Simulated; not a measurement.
RbH as a honeycomb monolayer was relaxed with 5 functionals in a PAW code, cell and atoms free, the symmetry of the start kept (meshes: PBE 12×12×1, r2SCAN 6×6×1, PBEsol 6×6×1, LDA 6×6×1, HSE06 6×6×1). Spin-unpolarised throughout. Whether this structure exists isn't addressed.

The PBEsol result:
```
Rb H
1.0
     4.68486    0.00000    0.00000
    -2.34243    4.05721    0.00000
     0.00000    0.00000   24.60000
Rb H
1 1
Direct
  0.33333 0.66667 0.33332
  0.66667 0.33333 0.33335
```
Periodic in the plane only; c spans the vacuum.

The sheet's in-plane cell has a = 4.685 Å, b = 4.685 Å (γ = 120.0°), and its outermost atoms lie 0.00 Å apart along the normal. Rb has 3 H at 2.70 Å; H has 3 Rb at 2.70 Å.

Problem. How does the cell change with LDA?

Solution. a = 4.603 Å; the area differs by -3.5 % from PBEsol's. Rb has 3 H at 2.66 Å; H has 3 Rb at 2.66 Å.

Problem. What lattice does r2SCAN give?

Solution. a = 4.769 Å; the area differs by +3.6 % from PBEsol's. Rb is surrounded by 3 H at 2.75 Å; H is surrounded by 3 Rb at 2.75 Å.

Problem. Held at the r2SCAN cell, what mean stress do LDA and PBE find, and does its sign point to their own minimum?

Solution. Yes. LDA -0.43 N/m, and its relaxed area is -6.8 % from r2SCAN's; PBE -0.05 N/m, and its relaxed area is -1.1 % from r2SCAN's. Compression counts positive, so a positive stress asks for a larger cell.

Timing: 7 timed runs behind this (inputs of 2 atoms) took 2.3 s to 1.7 min of wall time each (median 12 s), on 2 threads of AMD EPYC 7R13 (Zen 3), plus one NVIDIA H100 GPU for 5 of the runs. Of these: LDA single point, 2.3 s on 2 threads; HSE06 relaxation, 1.7 min on one NVIDIA H100 GPU, with 2 threads. Each time covers all that its run computed. The hosts were shared, so the times are rough. The program was a development build.
